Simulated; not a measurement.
This run works on a generated trial structure, not on a known crystal.

Input and command of a plane-wave DFT calculation:

```yaml
crystal:
  lattice:
    - [-2.53949359, 2.53949359, 2.53949359]
    - [2.53949359, -2.53949359, 2.53949359]
    - [2.53949359, 2.53949359, -2.53949359]
  atoms:
    - { symbol: Zn, position: [0.0, 0.0, 0.0] }
    - { symbol: O, position: [0.34400001, 0.34400001, 0.34400001] }
    - { symbol: O, position: [0.65599999, 0.0, 0.0] }
    - { symbol: O, position: [0.0, 0.0, 0.65599999] }
    - { symbol: O, position: [0.0, 0.65599999, 0.0] }
basis:
  ecutwfc: 420
kpoints:
  mp_grid: { grid: [6, 6, 6] }
hamiltonian:
  xc: pbe
scf:
  occupations: { method: gaussian, width: 0.1 }
  lower_state_search: "off"
output:
  forces: true
  stress: true
  eigenvalues: true
relax:
  adjacent_minimum: "off"
  f_tol: 0.04
  max_steps: 70
  cell: { stress_tol: 0.4 }
```

```bash
dft run input.yaml --threads 1 --pin off --max-ram 2560MiB --backend cpu --events-out ev --progress --plain --runs-dir out
```

Processor: AMD EPYC (Zen 3), 1 thread, on a host shared with other jobs.

Task: Estimate time, memory and problem size.

Result: About 65 s, peak memory 0.37 GiB. It solves 23 bands at 16 k points (after reduction by symmetry) with about 959 plane waves (on the last cell), in 74 SCF iterations over 10 ionic steps.
